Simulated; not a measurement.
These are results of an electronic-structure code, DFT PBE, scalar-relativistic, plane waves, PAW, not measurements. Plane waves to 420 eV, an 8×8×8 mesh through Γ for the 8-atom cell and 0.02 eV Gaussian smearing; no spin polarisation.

Formation energies are uncorrected and refer to the elements' standard structures at the same level (O₂ as a molecule).

Problem. Find a candidate cubic narrow-gap semiconductor made of O, S and Zn, with a gap near 0.4 eV, a formation energy near −1.19 eV/atom and a density near 5.06 g/cm³, in a cell of 8 atoms. Its symmetry should be P-43m (No. 215).

Solution. Zn4SO3, space group P-43m (No. 215). Zn is surrounded by 3 O at 2.04 Å and 1 S at 2.26 Å; S has 4 Zn at 2.26 Å; O has 4 Zn at 2.04 Å.

```cif
data_structure
_symmetry_space_group_name_H-M 'P-43m'
_symmetry_Int_Tables_number 215
_cell_length_a 4.8203
_cell_length_b 4.8203
_cell_length_c 4.8203
_cell_angle_alpha 90.000
_cell_angle_beta 90.000
_cell_angle_gamma 90.000
_cell_volume 112.00
loop_
_atom_site_label
_atom_site_type_symbol
_atom_site_symmetry_multiplicity
_atom_site_Wyckoff_symbol
_atom_site_fract_x
_atom_site_fract_y
_atom_site_fract_z
_atom_site_occupancy
Zn1 Zn 4 e 0.77064 0.77064 0.77064 1
S1 S 1 b 0.50000 0.50000 0.50000 1
O1 O 3 d 0.00000 0.00000 0.50000 1
```

- Volume per atom: 14.00 Å³
- Density: 5.06 g/cm³
- Energy over the elements: −1.192 eV/atom
- Gap on the 8×8×8 mesh of the 8-atom cell: 0.43 eV

The structure comes from a generated guess, relaxed at this level; another structure or a mixture of phases may lie lower. Other answers may fit too; this one was computed.

Kohn–Sham gaps at this level usually fall short of measured ones. The reference form of S is held partly by dispersion forces, which this level lacks. A structure relaxed within its symmetry needn't be a true minimum.

Wall-clock times with 8 atoms in the input, where recorded: PBE single point, 4.5 s; PBE cell relaxation (2 runs), 26 to 58 s each. They ran on one thread of Arm Neoverse V2. Launch command: `dft run input.yaml --threads 1 --pin off --max-ram 2560MiB --backend cpu --events-out ev --progress --plain --runs-dir out`. This isn't a like-for-like benchmark. The hosts were shared with other jobs. The program was a development build.
